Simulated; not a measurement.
Input, command and steps of a relaxation.

```yaml
crystal:
  lattice:
    - [4.3778882804, 0.0, 0.0]
    - [-2.1889441402, 3.7913624659, 0.0]
    - [0.0, 0.0, 4.6204067819]
  atoms:
    - { symbol: Mg, position: [0.0, 0.0, 0.0] }
    - { symbol: S, position: [0.0, 0.0, 0.5] }
    - { symbol: S, position: [0.3333333333, 0.6666666667, 0.0] }
    - { symbol: S, position: [0.6666666667, 0.3333333333, 0.0] }
basis:
  ecutwfc: 420
kpoints:
  mp_grid: { grid: [6, 6, 4] }
hamiltonian:
  xc: pbe
scf:
  occupations: { method: gaussian, width: 0.1 }
  lower_state_search: "off"
output:
  forces: true
  stress: true
  eigenvalues: true
relax:
  adjacent_minimum: "off"
  f_tol: 0.04
  max_steps: 70
  cell: { stress_tol: 0.4 }
```

```bash
dft run input.yaml --threads 1 --pin off --max-ram 2560MiB --backend cpu --events-out ev --progress --plain --runs-dir out
```

Theory: DFT PBE, scalar-relativistic, plane waves, PAW.

Of 5 frames 5 are shown, positions in Å and forces in eV/Å; the SCF threshold varies from step to step. Steps run on the plane waves of an earlier cell, with a Pulay correction in the pressure. The basis is chosen afresh for the last frame, the zero of the energies, and at times for earlier ones too; energy and pressure step there, also at an unchanged geometry.

```xyz
4
Lattice="4.3779 0.0000 0.0000 -2.1889 3.7914 0.0000 0.0000 0.0000 4.6204" Properties=species:S:1:pos:R:3:forces:R:3 pbc="T T T" step=1 free_energy_over_end_meV_per_atom=100.96 pressure_GPa=10.54
Mg    0.0000    0.0000    0.0000    0.0000    0.0000    0.0000
S     0.0000    0.0000    2.3102    0.0000    0.0000    0.0000
S     0.0000    2.5276    0.0000    0.0000    0.0000    0.0000
S     2.1889    1.2638    0.0000    0.0000    0.0000    0.0000
4
Lattice="4.5307 0.0000 0.0000 -2.2654 3.9237 0.0000 0.0000 0.0000 4.7235" Properties=species:S:1:pos:R:3:forces:R:3 pbc="T T T" step=2 free_energy_over_end_meV_per_atom=18.74 pressure_GPa=3.79
Mg    0.0000    0.0000    0.0000    0.0000    0.0000    0.0000
S     0.0000    0.0000    2.3618    0.0000    0.0000    0.0000
S     0.0000    2.6158    0.0000    0.0000    0.0000    0.0000
S     2.2654    1.3079    0.0000    0.0000    0.0000    0.0000
4
Lattice="4.6307 0.0000 0.0000 -2.3153 4.0103 0.0000 0.0000 0.0000 4.7752" Properties=species:S:1:pos:R:3:forces:R:3 pbc="T T T" step=3 free_energy_over_end_meV_per_atom=1.22 pressure_GPa=0.73
Mg    0.0000    0.0000    0.0000    0.0000    0.0000    0.0000
S     0.0000    0.0000    2.3876    0.0000    0.0000    0.0000
S     0.0000    2.6735    0.0000    0.0000    0.0000    0.0000
S     2.3153    1.3368    0.0000    0.0000    0.0000    0.0000
4
Lattice="4.6683 0.0000 0.0000 -2.3341 4.0428 0.0000 0.0000 0.0000 4.7709" Properties=species:S:1:pos:R:3:forces:R:3 pbc="T T T" step=4 free_energy_over_end_meV_per_atom=0.24 pressure_GPa=-0.01
Mg    0.0000    0.0000    0.0000    0.0000    0.0000    0.0000
S     0.0000    0.0000    2.3854    0.0000    0.0000    0.0000
S     0.0000    2.6952    0.0000    0.0000    0.0000    0.0000
S     2.3341    1.3476    0.0000    0.0000    0.0000    0.0000
4
Lattice="4.6683 0.0000 0.0000 -2.3341 4.0428 0.0000 0.0000 0.0000 4.7709" Properties=species:S:1:pos:R:3:forces:R:3 pbc="T T T" step=5 free_energy_over_end_meV_per_atom=0.00 pressure_GPa=0.01
Mg    0.0000    0.0000    0.0000    0.0000    0.0000    0.0000
S     0.0000    0.0000    2.3854    0.0000    0.0000    0.0000
S     0.0000    2.6952    0.0000    0.0000    0.0000    0.0000
S     2.3341    1.3476    0.0000    0.0000    0.0000    0.0000
```

The start puts this composition into another compound's structure type, which needn't suit it. At the end the space group is P6/mmm (tolerance 0.05 Å).

Time: 5.1 s on 1 thread of Intel(R) Xeon(R) 6975P-C (Granite Rapids) (shared host), peak memory 0.4 GiB.

The k mesh is coarse.